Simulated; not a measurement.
All numbers below come from DFT PBE, scalar-relativistic, plane waves, PAW. Settings: cutoff 420 eV, Γ-centred meshes spaced at most about 0.3 Å⁻¹, and about 0.25 Å⁻¹ or finer for metals (2π included), Gaussian smearing. Collinear spin in cells that started with moments and kept them past the coarse steps, no spin elsewhere.

All energies are static (0 K, no zero-point motion). All come from trial cells, and lower structures may exist.

Question: Order these relaxed structures of MoS₃ by energy, lowest first, with the energy over the lowest of them.
A.

```cif
data_structure
_symmetry_space_group_name_H-M 'P4/mbm'
_symmetry_Int_Tables_number 127
_cell_length_a 5.2085
_cell_length_b 5.2085
_cell_length_c 4.8631
_cell_angle_alpha 90.000
_cell_angle_beta 90.000
_cell_angle_gamma 90.000
_cell_volume 131.93
loop_
_atom_site_label
_atom_site_type_symbol
_atom_site_symmetry_multiplicity
_atom_site_Wyckoff_symbol
_atom_site_fract_x
_atom_site_fract_y
_atom_site_fract_z
_atom_site_occupancy
Mo1 Mo 2 c 0.00000 0.50000 0.50000 1
S1 S 4 g 0.85986 0.35986 0.00000 1
S2 S 2 b 0.50000 0.50000 0.50000 1
```

B.

```cif
data_structure
_symmetry_space_group_name_H-M 'P4/mmm'
_symmetry_Int_Tables_number 123
_cell_length_a 3.3377
_cell_length_b 3.3377
_cell_length_c 8.6933
_cell_angle_alpha 90.000
_cell_angle_beta 90.000
_cell_angle_gamma 90.000
_cell_volume 96.85
loop_
_atom_site_label
_atom_site_type_symbol
_atom_site_symmetry_multiplicity
_atom_site_Wyckoff_symbol
_atom_site_fract_x
_atom_site_fract_y
_atom_site_fract_z
_atom_site_occupancy
Mo1 Mo 1 c 0.50000 0.50000 0.00000 1
S1 S 2 g 0.00000 0.00000 0.60984 1
S2 S 1 a 0.00000 0.00000 0.00000 1
```

C.

```cif
data_structure
_symmetry_space_group_name_H-M 'P4/mmm'
_symmetry_Int_Tables_number 123
_cell_length_a 2.5148
_cell_length_b 2.5148
_cell_length_c 12.8817
_cell_angle_alpha 90.000
_cell_angle_beta 90.000
_cell_angle_gamma 90.000
_cell_volume 81.47
loop_
_atom_site_label
_atom_site_type_symbol
_atom_site_symmetry_multiplicity
_atom_site_Wyckoff_symbol
_atom_site_fract_x
_atom_site_fract_y
_atom_site_fract_z
_atom_site_occupancy
Mo1 Mo 1 a 0.00000 0.00000 0.00000 1
S1 S 2 g 0.00000 0.00000 0.19201 1
S2 S 1 b 0.00000 0.00000 0.50000 1
```

D.

```cif
data_structure
_symmetry_space_group_name_H-M 'P-62m'
_symmetry_Int_Tables_number 189
_cell_length_a 6.8323
_cell_length_b 6.8323
_cell_length_c 2.8827
_cell_angle_alpha 90.000
_cell_angle_beta 90.000
_cell_angle_gamma 120.000
_cell_volume 116.54
loop_
_atom_site_label
_atom_site_type_symbol
_atom_site_symmetry_multiplicity
_atom_site_Wyckoff_symbol
_atom_site_fract_x
_atom_site_fract_y
_atom_site_fract_z
_atom_site_occupancy
Mo1 Mo 1 a 0.00000 0.00000 0.00000 1
S1 S 3 g 0.72475 0.00000 0.50000 1
```

Answer: D (0 meV/atom), A (712 meV/atom), C (795 meV/atom), B (808 meV/atom). Forms: D P-62m, no spin; A P4/mbm, moments up to 1.3 μB; C P4/mmm, no spin; B P4/mmm, moments up to 1.2 μB. Counting S atoms around Mo (those within 1.25 times the shortest such distance or 1.15 times the sum of covalent radii): D has Mo 6; A has Mo 8; C has Mo 2; B has Mo 4. A holds S–S pairs (shortest 2.06 Å); B holds S–S pairs (shortest 1.91 Å) (bonds between like non-metal atoms; other contacts aren't counted).

The k mesh leaves some 4 meV/atom of noise in the energy of each metallic cell. No dispersion correction is applied, so the spacing and binding between layers, chains or molecules are poorly described (P-62m, P4/mmm at 20.4 Å³/atom, P4/mmm at 24.2 Å³/atom), and this can change margins and order among such cells. Another magnetic order may lie lower. Cells relaxed within their symmetry can be saddle points. Some types were kept out of the candidates beforehand, so the set may lack a known form.

Cost: 4 of the runs behind this (PBE cell relaxation; inputs of 4 to 8 atoms) took 73 s to 5.6 min of wall time each, on one thread of Arm Neoverse V1. Launch command: `dft run input.yaml --threads 1 --pin off --max-ram 2560MiB --backend cpu --events-out ev --progress --plain --runs-dir out`. The hosts were shared with other jobs. The program was a development build.
